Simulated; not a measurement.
Structure: Al3SbN2, ordered on the zincblende lattice (I-4m2) with 6 atoms a cell, at its r2SCAN minimum. It is tetragonal, I-4m2 (No. 119); conventional cell a = 3.105 Å, c = 19.392 Å, 15.58 Å³ an atom. Around N lie 4 Al at 1.89–1.90 Å; around Al lie 4 N at 1.89 Å; around Al lie 2 N at 1.90 Å and 2 Sb at 3.09 Å; around Sb lie 4 Al at 3.09 Å and 4 Sb at 3.10 Å.

The questions ask for values computed with a PAW code on this geometry. All values are calculated for a non-magnetic cell, which may be hypothetical.

Given (12×12×12 mesh): With PBE the bands overlap by 1.89 eV (counted from 1, band 17 peaks at Γ–X (0.20 of the way from Γ) and band 18 bottoms out at X): no gap.

Question: How does the gap change from PBE to PBE+SOC (12×12×12)?

Answer: With PBE+SOC the bands overlap by 1.88 eV (counted from 1, band 34 peaks at Γ–X (0.20 of the way from Γ) and band 35 bottoms out at X): no gap.

Question: Estimate the gap with r2SCAN on 12×12×12.

Answer: With r2SCAN the bands overlap by 2.00 eV (counted from 1, band 17 peaks at Γ–X (0.20 of the way from Γ) and band 18 bottoms out at X): no gap.

Question: What do these levels agree on?

Answer: No level opens a gap, but no hybrid is among them, and semilocal functionals can close a real gap.

Only the levels marked +SOC include spin-orbit coupling.

Where bands overlap the cell is a metal at that level, and these k meshes limit energies, forces and stress.

Where an edge lies off the special points, it is a point of the mesh or the k point where a search put PBE's edge or least direct gap, reused for the other functionals, whose own edges may lie a little apart; PBE's own value is read along its path and can be a few hundredths of an eV high.

Run times: 5 timed runs behind this (inputs of 6 atoms) needed 9.8 s to 1.7 min of wall time each (median 42 s), on 4 threads of AMD EPYC 7R43 (Zen 3). Of these: PBE band structure, 9.8 s; r2SCAN single point, 18 s; r2SCAN relaxation, 53 s; PBE relaxation, 1.7 min. Launch command: `dft run input.yaml --threads 4 --pin off --max-ram 6451MiB --backend cpu --events-out ev --progress --plain --runs-dir out`. The times give a sense of scale, and aren't a controlled comparison. The hosts were shared, and the program was a development build.
